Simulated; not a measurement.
**Formation energy of AcSi3 (AuCu3-type structure)**

The computed numbers are results of PBEsol, scalar-relativistic (no spin polarisation) in a plane-wave PAW code at 600 eV, 8×8×8 k-mesh, Gaussian smearing of 0.05 eV; PAW files: the program's generated set soft_2.

The start was a prototype's sites filled with these elements, not a measured cell.

Symmetry: Pm-3m, No. 221, cubic system. The conventional cell has a = 4.384 Å, b = 4.384 Å, c = 4.384 Å, α = 90.00°, β = 90.00°, γ = 90.00°. Ac (site symmetry m-3m) is surrounded by 12 Si at 3.10 Å. Si (site symmetry 4/mmm) has 4 Ac at 3.10 Å and 8 Si at 3.10 Å as nearest neighbours. (Shells end 15 % past the nearest neighbour.)

The elements were computed in their standard states with the same datasets, cutoff and functional (metals past bismuth relaxed, though not below 94.5 % of their measured volumes, the rest of the way estimated from pressure and bulk modulus). Absolute energies hang on the potentials; compare differences alone.

Energy of the relaxed cell (4 atoms, smearing extrapolated to zero): -17723.094 eV. Elements, in eV/atom: Ac -15858.377, Si -621.493.

Problem. What is the formation energy?

Solution. [-17723.094 − (1 × -15858.377 + 3 × -621.493)] / 4 = -0.06 eV/atom, or -6 kJ per mole of atoms.

The value is for 0 K, without zero-point energy. A negative value shows stability against the elements alone, not against other compounds or structures.

With 33 valence electrons in the calculation's cell and no magnetic order, the bands, two electrons each, can't all be full or empty: band theory demands a metal.

These numbers lack spin–orbit coupling. Spin polarisation wasn't tried. A displaced or strained copy of the relaxed cell lay 4.1 meV/atom lower, so the structure isn't a true minimum at this level, unless the mesh, which matters in a metal, makes it so.

Time and hardware: 6 of the runs behind this (PBEsol single point; inputs of 4 atoms) took 2.5 to 11 s of wall time each (median 3.5 s), on 4 threads of AMD EPYC 7R43 (Zen 3). Launch command: `dft run input.yaml --threads 4 --pin off --max-ram 4096MiB --backend cpu --events-out ev --progress --plain --runs-dir out`. The hosts were shared, and the program was a development build.
